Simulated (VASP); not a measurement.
Crystal: CsRe.

```
Cs Re
1.0
     0.00000    3.42230    3.42230
     3.42230    0.00000    3.42230
     3.42230    3.42230    0.00000
Cs Re
1 1
Direct
  0.25000 0.25000 0.25000
  0.50000 0.50000 0.50000
```

The cell was built by a generator and needn't be a form met in nature.

Base run:

```yaml
Program: VASP 6.6.1
Functional: TPSS
Potentials_or_basis: VASP PAW PBE potentials, release 64 (Cs_sv, Re)
Cutoff: 520 eV
k_mesh: 7 × 7 × 7
Occupations: fermi-dirac, width 0.05 eV
Spin: no spin polarisation
```

Its results: pressure -1.3 GPa.

Problem. After a change of settings the same cell gave: pressure 0.1 GPa. Which change was it?
A. functional from TPSS to r2SCAN
B. functional from TPSS to LDA; potentials or basis from VASP PAW PBE potentials, release 64 (Cs_sv, Re) to VASP PAW LDA potentials, release 64 (Cs_sv, Re)
C. functional from TPSS to revPBE
D. functional from TPSS to AM05

Solution. C.

Caveats: the PAW data sets were made with another functional, which shifts forces and pressure a little.

Runs at the PBE level aren't shown here.

Run times: 11 timed runs behind this (inputs of 2 atoms) needed 68 s to 6.7 min of wall time each (median 96 s), on one MPI rank of Intel Xeon Platinum 8259CL (Skylake/Cascade Lake). Of these: LDA band structure, 68 s; SCAN band structure, 6.7 min. Each time covers all that its run computed. The hosts were shared, so the times are rough.
